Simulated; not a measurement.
The calculation used an electronic-structure code, DFT PBE, scalar-relativistic, plane waves, PAW. All cells share a 420 eV cutoff and Γ-centred k meshes spaced at most about 0.3 Å⁻¹ (about 0.25 or finer for metals, 2π included). No spin polarisation.

Temperature and zero-point effects are left out.

Question: Which of these relaxed structures of B5C2 is the lowest in energy?
1.

Space group C2/m (No. 12). a = 8.275 Å, b = 5.514 Å, c = 4.985 Å, α = 90.00°, β = 119.35°, γ = 90.00°
```csv
atom,site,symmetry,x,y,z
B,8j,1,0.0599,0.2628,0.2093
B,8j,1,0.3324,0.6629,0.0040
B,4i,m,0.4966,0.5000,0.3314
C,4i,m,0.1050,0.5000,0.4161
C,4i,m,0.3000,0.5000,0.6939
```

2.

Space group C2/m (No. 12). a = 8.198 Å, b = 5.520 Å, c = 4.755 Å, α = 90.00°, β = 116.13°, γ = 90.00°
| atom | site | symmetry | x | y | z |
| --- | --- | --- | --- | --- | --- |
| B | 8j | 1 | 0.5549 | 0.7606 | 0.2135 |
| B | 8j | 1 | 0.8321 | 0.1613 | 0.0064 |
| B | 4i | m | 0.7904 | 0.0000 | 0.6768 |
| C | 4i | m | 0.5790 | 0.0000 | 0.4184 |
| C | 4i | m | 0.9994 | 0.0000 | 0.3384 |

3.

Space group C2/m (No. 12). a = 8.340 Å, b = 2.809 Å, c = 7.975 Å, α = 90.00°, β = 120.72°, γ = 90.00°
| atom | site | symmetry | x | y | z |
| --- | --- | --- | --- | --- | --- |
| B | 4i | m | 0.9560 | 0.5000 | 0.3795 |
| B | 2c | 2/m | 0.0000 | 0.0000 | 0.5000 |
| B | 4i | m | 0.1655 | 0.0000 | 0.9423 |
| C | 4i | m | 0.8723 | 0.5000 | 0.1525 |

Answer: 2. The next of these, cell 1, lies 21 meV/atom higher. Counting B atoms around C (those within 1.25 times the shortest such distance or 1.15 times the sum of covalent radii; a slash parts the counts of unlike sites): cell 2 has C 3/5; cell 1 has C 2/5; cell 3 has C 4. Cell 2 holds B–B nets (shortest 1.64 Å) and C–C pairs (shortest 1.53 Å); cell 1 holds B–B bonds in all directions (shortest 1.65 Å) and C–C pairs (shortest 1.53 Å); cell 3 holds B–B chains (shortest 1.63 Å). All come from invented guesses. Even the lowest of the cells shown lies +0.03 eV/atom against the elements.

The k mesh leaves some 4 meV/atom of noise in the energy of each metallic cell. No dispersion correction is applied, so the spacing and binding between layers, chains or molecules are poorly described (C2/m at 11.5 Å³/atom), and this can change margins and order among such cells. In C2/m at 11.5 Å³/atom an odd number of electrons in the primitive cell allows no gap without spin; a larger cell or a magnetic state could open one. Cells relaxed within their symmetry can be saddle points. Some types were kept out of the candidates beforehand, so the set may lack a known form.
